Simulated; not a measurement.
Computed with an electronic-structure code, DFT PBE, scalar-relativistic, plane waves, PAW. All cells share a 420 eV cutoff and Γ-centred k meshes spaced at most about 0.3 Å⁻¹ (about 0.25 or finer for metals, 2π included). Collinear spin in cells that started with moments and kept them past the coarse steps, no spin elsewhere.

All energies are static (0 K, no zero-point motion).

Two forms of Cd3NiO were relaxed alike.

A. (no spin)

```
CELL_PARAMETERS angstrom
4.51089 0.00000 0.00000
0.00000 4.51089 0.00000
0.00000 0.00000 4.51089
ATOMIC_POSITIONS crystal
Cd 0.00000 0.50000 0.50000
Cd 0.50000 0.00000 0.50000
Cd 0.50000 0.50000 0.00000
Ni 0.00000 0.00000 0.00000
O 0.50000 0.50000 0.50000
```

B. (site moments Ni 0.5; O 0.2 μB)

```
CELL_PARAMETERS angstrom
5.83160 0.00000 0.00000
-2.91580 5.05031 0.00000
0.00000 0.00000 3.46193
ATOMIC_POSITIONS crystal
Cd 0.50000 0.00000 0.50000
Cd 0.00000 0.50000 0.50000
Cd 0.50000 0.50000 0.50000
Ni 0.00000 0.00000 0.50000
O 0.00000 0.00000 0.00000
```

Question: Which is lower in energy, and by how much?

Answer: B is lower, by 273 meV/atom. A has the antiperovskite type, space group Pm-3m (No. 221), 18.4 Å³/atom and no gap on its mesh; B has space group P6/mmm (No. 191), 20.4 Å³/atom and no gap. Counting Cd or Ni atoms around O (for each partner element, those within 1.25 times its shortest distance or 1.15 times the sum of covalent radii, where it is the nearest in units of that sum or under 1.3), A has O 6 and B has O 2. Their magnetic states differ too, which can make part of the margin. The lower one is the more open, so pressure narrows the difference. In A, Cd is surrounded by 2 O at 2.26 Å, 4 Ni at 3.19 Å and 8 Cd at 3.19 Å; Ni has 12 Cd at 3.19 Å; around O lie 6 Cd at 2.26 Å. In B, around Cd lie 2 Ni at 2.92 Å, 4 Cd at 2.92 Å, 4 O at 3.39 Å and 2 Cd at 3.46 Å; Ni has 2 O at 1.73 Å and 6 Cd at 2.92 Å; O has 2 Ni at 1.73 Å and 12 Cd at 3.39 Å. Both come from invented guesses.

No Hubbard U is applied to the 3d shell of Ni. Another magnetic order may lie lower. Trial moments died out on the coarse mesh in Pm-3m; another magnetic start might hold. Cells relaxed within their symmetry can be saddle points.

Wall-clock times with 5 atoms in the input, where recorded: PBE single point, 5.6 s; PBE cell relaxation (2 runs), 12 s to 2 min each. They ran on one thread of Intel Xeon Platinum 8488C (Sapphire Rapids). Launch command: `dft run input.yaml --threads 1 --pin off --max-ram 2560MiB --backend cpu --events-out ev --progress --plain --runs-dir out`. Each time covers all that its run computed. The hosts were shared, and the program was a development build.
